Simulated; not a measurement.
All numbers below come from DFT PBE, scalar-relativistic, plane waves, PAW. All cells share a 420 eV cutoff and Γ-centred k meshes spaced at most about 0.3 Å⁻¹ (about 0.25 or finer for metals, 2π included). No spin polarisation in the final relaxations.

These are static total energies at zero pressure. All come from trial cells, and lower structures may exist.

**Question.** Order these relaxed structures of SiBBr by energy, lowest first, with the energy over the lowest of them.
1. Space group P4/mmm (No. 123), tetragonal, a = 4.060 Å, c = 3.717 Å. Si has 2 B at 1.86 Å; B is surrounded by 2 Si at 1.86 Å and 4 Br at 2.87 Å; Br has 4 B at 2.87 Å (long against covalent radii, as for large ions).
2. Space group P6_3mc (No. 186), hexagonal, a = 3.522 Å, c = 10.019 Å. Around Si lie 3 B at 2.05 Å; B has 3 Si at 2.05 Å and 1 Br at 2.18 Å; Br has 1 B at 2.18 Å.
3. Space group P-6m2 (No. 187), hexagonal, a = 3.533 Å, c = 4.880 Å. Around Si lie 3 B at 2.04 Å and 6 Br at 3.18 Å; B has 3 Si at 2.04 Å and 6 Br at 3.18 Å; Br has 6 B at 3.18 Å, 6 Si at 3.18 Å and 6 Br at 3.53 Å.
4. Space group P4/mmm (No. 123), tetragonal, a = 3.161 Å, c = 4.945 Å. Around Si lie 4 B at 2.24 Å; B is surrounded by 4 Si at 2.24 Å and 2 Br at 2.47 Å; Br has 2 B at 2.47 Å.

**Answer.** 2 (0 meV/atom), 3 (190 meV/atom), 4 (557 meV/atom), 1 (863 meV/atom). Forms: 2 P6_3mc; 3 P-6m2; 4 P4/mmm; 1 P4/mmm. Even the lowest lies +0.26 eV/atom against the elements.

Weakly bound directions are ill-defined at this level, which has no dispersion term (P6_3mc, P4/mmm at 20.4 Å³/atom), and this can change margins and order among such cells. A magnetic state wasn't ruled out in cells without spin, among them P4/mmm at 20.4 Å³/atom. Cells relaxed within their symmetry can be saddle points. Some structure types and database cells were kept out of the candidates from the start, so a known form may be missing.

Time and hardware: 4 of the runs behind this (PBE cell relaxation; inputs of 3 to 6 atoms) took 75 s to 2.5 min of wall time each, on one thread of Intel Xeon at 2.5 GHz (Skylake/Cascade Lake). Launch command: `dft run input.yaml --threads 1 --pin off --max-ram 2560MiB --backend cpu --events-out ev --progress --plain --runs-dir out`. The hosts were shared with other jobs. The program was a development build.
